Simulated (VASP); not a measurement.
Write the native input for VASP 6.6.1 that does the following.

* Task: single point
* Functional: PBE
* Potentials or basis: VASP PAW PBE potentials, release 64 (C, O, H)
* Cutoff: 400 eV
* k mesh: 1 × 1 × 1
* Occupations: gaussian, width 0.01 eV
* Spin: no spin polarisation
* Further INCAR settings: ALGO = Normal; EDIFF = 1e-06; NBANDS = 23; ISYM = 0

The structure of C3OH6 lies in POSCAR:

```
H6C3O                                   
1.0
   14.7357819089      0.0000000000      0.0000000000
    0.0000000000     15.2357819089      0.0000000000
    0.0000000000      0.0000000000     15.7357819089
  C               O               H             
     3     1     6
Selective dynamics
Direct
     0.4932542829999988    0.4430135703999980    0.5451024154000024   F   F   F
     0.5252811783767233    0.4985238678584956    0.4696751405351109   T   T   T
     0.4850533606665612    0.5894220648381328    0.4702754903145103   T   T   T
     0.5262590614278678    0.6565918025601067    0.4532528421004972   T   T   T
     0.5197136958062734    0.3757640570987338    0.5410031287147937   T   T   T
     0.4186910626779892    0.4391108273289845    0.5466580382994126   T   T   T
     0.5159849120055587    0.4714283265174108    0.6057106980980117   T   T   T
     0.5995556512374510    0.5044974343340612    0.4662691730088051   T   T   T
     0.5026318578732494    0.4675719784195256    0.4097133657935995   T   T   T
     0.4112689210347137    0.5924187738328359    0.4881985787743499   T   T   T
```

The input as run:

INCAR

```
ALGO = Normal
EDIFF = 1E-6
ENCUT = 400
GGA = PE
ISIF = 2
ISMEAR = 0
ISYM = 0
LASPH = T
LCHARG = F
LREAL = F
LWAVE = F
NBANDS = 23
NELM = 60
PREC = Accurate
SIGMA = 0.01
```

KPOINTS

```
k-points
0
Gamma
  1 1 1
```

Potentials or basis: VASP PAW PBE potentials, release 64 (C, O, H).

Run with:

```bash
$ cat potpaw_PBE.64/C/POTCAR potpaw_PBE.64/O/POTCAR potpaw_PBE.64/H/POTCAR > POTCAR
$ mpirun -np 4 vasp_gam > vasp.out
```

It gave:

```yaml
Largest_force: 0.041 eV/Å
Gap_between_the_frontier_levels: 3.74 eV
```

Caveat: the standard files for N, O and F lose accuracy on very short bonds.

It took 45 s on 4 MPI ranks on Intel(R) Xeon(R) 6975P-C (Granite Rapids), on a shared host, peak memory 0.63 GiB a rank.
